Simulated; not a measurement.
6 guesses for Ta5Cu and where they end

Computed with DFT PBE, scalar-relativistic, plane waves, PAW. All cells share a 420 eV cutoff and Γ-centred k meshes spaced about 0.3 Å⁻¹ or finer (0.25 for metals, 2π included). No spin polarisation in the final relaxations.

Each guess was relaxed in cell and atoms at zero pressure, within the symmetry of its start. These are static total energies at zero pressure. Coordination counts all near atoms (those within 1.25 times the shortest distance at each site; a plus sign parts nearer from farther groups; a slash parts the counts of unlike sites).

| guess | made from | start group | V start (Å³/atom) | end group | V end (Å³/atom) | coordination at the end | gap on mesh (eV) | E over the lowest end (meV/atom) |
| --- | --- | --- | --- | --- | --- | --- | --- | --- |
| 1 | a cell proposed by chemical analogy | P-3m1 | 15.9 | P-3m1 | 17.4 | Ta 8+6, Cu 8+6 | 0 | 138 |
| 2 | a cell proposed by chemical analogy | Cmme | 15.9 | Cmme | 17.4 | Ta 12/8+6, Cu 12 | 0 | 33 |
| 3 | a cell proposed by chemical analogy | P4/nmm | 15.9 | P4/nmm | 17.3 | Ta 14/8+6/9+5, Cu 9+5 | 0 | 0 |
| 4 | a cell proposed by chemical analogy | Cmmm | 15.9 | ? | ? | ? | ? | ? |
| 5 | Hf5Pb type | P4/mmm | 17.1 | P4/mmm | 17.4 | Ta 12/4+8, Cu 12 | 0 | 104 |
| 6 | a cell proposed by chemical analogy | P4/mmm | 15.9 | P4/mmm | 17.3 | Ta 14/8+6/9+5, Cu 8+6 | 0 | 38 |

Guess 4 as it starts:

```cif
data_structure
_symmetry_space_group_name_H-M 'Cmmm'
_symmetry_Int_Tables_number 65
_cell_length_a 3.1700
_cell_length_b 4.4800
_cell_length_c 13.4500
_cell_angle_alpha 90.000
_cell_angle_beta 90.000
_cell_angle_gamma 90.000
_cell_volume 191.01
loop_
_atom_site_label
_atom_site_type_symbol
_atom_site_symmetry_multiplicity
_atom_site_Wyckoff_symbol
_atom_site_fract_x
_atom_site_fract_y
_atom_site_fract_z
_atom_site_occupancy
Ta1 Ta 4 l 0.50000 0.00000 0.16667 1
Ta2 Ta 4 k 0.00000 0.00000 0.33333 1
Ta3 Ta 2 c 0.50000 0.00000 0.50000 1
Cu1 Cu 2 a 0.00000 0.00000 0.00000 1
```

Question: Fill in the missing row: what does this guess relax into, and where does it rank?

Answer: It ends in Ta and Cu ordered on bcc sites, space group Cmmm (No. 65), with a = 3.399 Å, b = 4.536 Å, c = 13.509 Å, 17.4 Å³/atom and no gap. It lies 36 meV/atom over the lowest end, within the noise of guess 2 and within the noise of guess 6. Counting all near atoms, this end has Ta 12/8+6, Cu 12 and the lowest (guess 3) has Ta 14/8+6/9+5, Cu 9+5.

```cif
data_structure
_symmetry_space_group_name_H-M 'P 1'
_symmetry_Int_Tables_number 1
_cell_length_a 2.8339
_cell_length_b 2.8339
_cell_length_c 13.5086
_cell_angle_alpha 90.000
_cell_angle_beta 90.000
_cell_angle_gamma 106.307
_cell_volume 104.12
loop_
_atom_site_label
_atom_site_type_symbol
_atom_site_fract_x
_atom_site_fract_y
_atom_site_fract_z
_atom_site_occupancy
Ta1 Ta 0.50000 0.50000 0.15405 1
Ta2 Ta 0.00000 0.00000 0.32469 1
Ta3 Ta 0.50000 0.50000 0.50000 1
Ta4 Ta 0.50000 0.50000 0.84595 1
Ta5 Ta 0.00000 0.00000 0.67531 1
Cu1 Cu 0.00000 0.00000 0.00000 1
```

Formation energies are uncorrected and refer to the elements' standard structures at the same level.

Question: Is the lowest end bound against the elements?

Answer: Too close to call: its formation energy is +0.01 eV/atom. The formation energy is too near zero to say whether this cell lies below the elements.

For metals, differences of a few meV/atom aren't resolved. These runs have no spin–orbit coupling, which can matter for Ta. Cells relaxed within their symmetry can be saddle points. A lower structure may well exist outside this small set. Some types were kept out of the candidates beforehand, so the set may lack a known form.

The relaxed cells have nearly equal volumes but clearly different energies, so packing density doesn't set the ranking. Nor does a bcc-like neighbour count: guess 1 has 8+6 around both elements, yet lies highest. How Cu is distributed over the sites, and how freely the surrounding Ta can relax, probably matters more.

Guess 4 shows the size mismatch directly. Its Cu layer is stretched in plane to match Ta, and the adjacent Ta layers move towards it, from z = 0.16667 to 0.15405. The Cu count of 12 is therefore a distorted bcc shell that has lost two neighbours along a, at 3.399 Å, and not close packing.

Ta favours bcc through its partly filled d band, whereas the nearly full, deeper d shell of Cu adds little to Ta–Cu bonding. This suggests why even the best ordering gains no clear energy over the elements, in keeping with the well-known immiscibility of Cu and Ta. The ranking thus separates ways of accommodating Cu in a Ta-rich lattice, but doesn't support a stable compound.

Time and hardware: 12 of the runs behind this (PBE cell relaxation; inputs of 6 to 12 atoms) took 50 s to 22 min of wall time each (median 4.4 min), on one thread of Intel Xeon at 2.5 GHz (Skylake/Cascade Lake). Launch command: `dft run input.yaml --threads 1 --pin off --max-ram 2560MiB --backend cpu --events-out ev --progress --plain --runs-dir out`. The hosts were shared with other jobs. The program was a development build.
